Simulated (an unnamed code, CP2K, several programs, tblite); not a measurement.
Energy against volume for zincblende TlI, at fixed shape and fractional coordinates, computed by several methods (PBE and r2SCAN, where shown, with plane waves in the unnamed code); the cell shown is that of r2SCAN. The symmetry is F-43m (No. 216, cubic); a = 7.887 Å in the conventional setting, 61.32 Å³ an atom. Tl is surrounded by 4 I at 3.42 Å; I is surrounded by 4 Tl at 3.42 Å. Computed, not measured; no magnetism was allowed, and whether the structure is a known phase isn't checked. Energies count from each curve's lowest point; fits are third-order Birch-Murnaghan.

```cif
data_structure
_symmetry_space_group_name_H-M 'P 1'
_symmetry_Int_Tables_number 1
_cell_length_a 5.5767
_cell_length_b 5.5767
_cell_length_c 5.5767
_cell_angle_alpha 60.000
_cell_angle_beta 60.000
_cell_angle_gamma 60.000
_cell_volume 122.63
loop_
_atom_site_label
_atom_site_type_symbol
_atom_site_fract_x
_atom_site_fract_y
_atom_site_fract_z
_atom_site_occupancy
Tl1 Tl 0.00000 0.00000 0.00000 1
I1 I 0.25000 0.25000 0.25000 1
```

PBE/SZV (CP2K), on the shape of the cell shown:
```csv
V (Å³/atom),E (meV/atom)
53.959,102.54
57.638,40.57
61.317,9.29
64.996,0.00
68.675,6.54
```
V₀ = 65.12 Å³ an atom and B₀ = 12 GPa.

light PBE (260 eV, its own mesh), on the shape of the cell shown:
```csv
V (Å³/atom),E (meV/atom)
56.412,20.28
58.864,68.77
61.317,0.00
63.770,21.37
66.222,39.50
68.675,71.01
```
The points scatter about a smooth fit, as a low cutoff and a light mesh can make them, so no fit is quoted.

GFN1-xTB (tblite), on the shape of the cell shown, as a cluster of 8 atoms at the zone centre:
```csv
V (Å³/atom),E (meV/atom)
53.959,1.02
57.638,0.00
61.317,24.36
64.996,72.90
68.675,140.74
```
The fit gives a pressure derivative B′ of 0.1, outside the usual 2 to 7: a trait of the method or a rough curve, so no modulus is quoted.

PBE/DZVP (CP2K), on the shape of the cell shown:
```tsv
V (Å³/atom)	E (meV/atom)
53.959	56.52
57.638	18.35
61.317	1.54
64.996	0.00
68.675	9.38
```
V₀ = 63.56 Å³ an atom and B₀ = 9 GPa.

GFN2-xTB (tblite), on the shape of the cell shown, as a cluster of 8 atoms at the zone centre:
```tsv
V (Å³/atom)	E (meV/atom)
53.959	0.00
57.638	17.02
61.317	63.12
64.996	138.82
68.675	229.22
```
The lowest point is an end point, so the minimum isn't bracketed.

Wall times, where recorded: PBE single point in the unnamed code (6 runs, 2 atoms), 0.4 to 0.65 s each on 2 threads. They ran on Arm Neoverse V1. The hosts were shared, and the unnamed code was a development build.
